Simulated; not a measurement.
Relaxed free-standing sheet of GaAs (a trial structure of the honeycomb type):

```yaml
crystal:
  lattice:
    - [4.02370, 0.00000, 0.00000]
    - [-2.01185, 3.48463, 0.00000]
    - [0.00000, 0.00000, 28.00000]
  periodic: [true, true, false]
  atoms:
    - { symbol: Ga, position: [0.33333, 0.66667, 0.51049] }
    - { symbol: As, position: [0.66667, 0.33333, 0.48951] }
```

The calculation used DFT PBE+D3(BJ), scalar-relativistic, plane waves, PAW. Settings: cutoff 420 eV, Γ-centred mesh 9×9×1 on the computed 2-atom cell, Gaussian smearing of 0.02 eV; no spin polarisation. No periodic images along c.

* Band gap on the sampled k points: 1.23 eV
* Least direct gap: 1.32 eV
* Ionisation potential from the Kohn-Sham band edge: 4.79 eV (top face), 5.57 eV (bottom face)
* Electron affinity from the Kohn-Sham band edge: 3.56 eV (top face), 4.34 eV (bottom face)
* Bader charges (e): Ga1 0.60, As2 -0.60

The PBE+D3(BJ) single point behind this (2 atoms in its input) needed 39 s on one thread (processor not recorded). The program was a development build.
